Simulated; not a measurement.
## Computed properties of Ca3MgF8 (fluorite sites, Cmmm)

All numbers come from a plane-wave code. These are computed values for a spin-unpolarised cell that may be hypothetical; none is a measurement.

Structure: Ca3MgF8 on the sites of the fluorite structure (relaxed group Cmmm), at its r2SCAN minimum. Space group Cmmm (No. 65), orthorhombic; conventional cell a = 7.461 Å, b = 10.650 Å, c = 3.786 Å, 12.54 Å³ an atom. Around Ca lie 8 F at 2.29–2.35 Å; around F lie 1 Mg at 2.17 Å and 3 Ca at 2.34–2.36 Å; around Ca lie 8 F at 2.32–2.36 Å; around F lie 2 Mg at 2.26 Å and 2 Ca at 2.35 Å; around F lie 4 Ca at 2.29–2.32 Å; around Mg lie 8 F at 2.17–2.26 Å.

Gaps on the r2SCAN cell, each the least over its mesh and the special points:
```tsv
level	k mesh	gap (eV)	kind	edges	least direct gap (eV)
PBE	4×4×6	6.76	indirect	T → Γ	6.78
r2SCAN	4×4×6	7.47	indirect	T → Γ	7.48
HSE06	2×2×4	8.88	direct	Γ	8.88
PBE0	2×2×4	9.65	direct	Γ	9.65
```
PBE: smearing of 0.02 eV; the others have fixed occupations.
Wave cutoffs: 420 eV, 500 eV (r2SCAN).

With HSE06 the gap is 8.88 eV and direct, at Γ.

r2SCAN covers 33 % of the step from PBE to HSE06. Direct and least gap lie within 0.04 eV at some levels, so the kind of gap isn't settled.

r2SCAN (ground state on 4×4×6): ε∞: 2.18 along x and y, 2.17 along z. Born charges, averaged over directions: Ca +2.33 to +2.35, F -1.17 to -1.14, Mg +2.19 e. The program notes that the ground state's band table doesn't vouch for all the bands that the response reads.

On the PBEsol cell (a = 7.453 Å, b = 10.629 Å, c = 3.777 Å), with PBEsol: All optical modes at Γ are real, from 52 to 406 cm⁻¹ without the longitudinal term; this says nothing of other wave vectors. With the long-range field the highest mode reaches 489 cm⁻¹. The clamped-ion dielectric constant comes out as 2.31 along x and y, 2.30 along z. With the ions relaxed, ε⁰ is 9.0, 9.6 and 40.5 along x, y and z. Born charges, averaged over directions: Ca +2.36 to +2.38, F -1.19 to -1.14, Mg +2.20 e. The program notes that the ground state's band table doesn't vouch for all the bands that the response reads.

The meshes of the hybrids are coarse, so their gaps aren't converged to the digits shown.

Timing: 9 timed runs behind this took 9.7 to 66 s of wall time each (median 24 s), on one NVIDIA H100 GPU, with 2 threads of AMD EPYC 7R13 (Zen 3). Among them: r2SCAN single point (12 atoms), 9.7 s; r2SCAN relaxation (12 atoms), 15 s; PBE relaxation (12 atoms), 22 s; PBEsol relaxation (12 atoms), 24 s; PBE0 single point (12 atoms), 39 s; PBEsol phonon run, 65 s. This isn't a like-for-like benchmark. The hosts were shared, and the program was a development build.
